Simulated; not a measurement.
# CuO: equation of state with PBE

Crystal: CuO.

```
Cu O
1.0
     3.17550    0.00000    0.00000
     0.00000    3.17550    0.00000
     0.00000    0.00000    4.64953
Cu O
2 2
Direct
  0.00000 0.00000 0.00000
  0.50000 0.50000 0.00000
  0.50000 0.00000 0.26700
  0.00000 0.50000 0.73300
```

The cell was built by a generator and needn't be a form met in nature.

```json
{"Program": "unnamed code", "Task": "equation of state", "Functional": "PBE", "Potentials or basis": "built-in PAW", "Cutoff": "420 eV", "Density cutoff": "1680 eV", "k mesh": "8 × 8 × 6", "Occupations": "fermi-dirac, width 0.05 eV", "Spin": "no spin polarisation"}
```

| Property | Result |
| --- | --- |
| Equilibrium volume | 13.18 Å³/atom (rough: see the caveat) |
| Bulk modulus at fixed shape and positions | 108 GPa (rough) |

Energy against volume, from the lowest point:
```tsv
volume (Å³/atom)	energy (meV/atom)
11.018	152.23
11.252	112.41
11.487	79.18
11.721	51.92
11.956	29.91
12.190	12.84
12.424	0.00
```

All runs of the series together: 42 s on 2 threads of AMD EPYC (Zen 3), with other jobs on the host.

Caveat: the minimum lies near or beyond the end of the volumes run; the cell was scaled at fixed shape and fractional positions, which overstates the stiffness of a crystal with free parameters, most of all of layers and chains; the run has no spin polarisation.
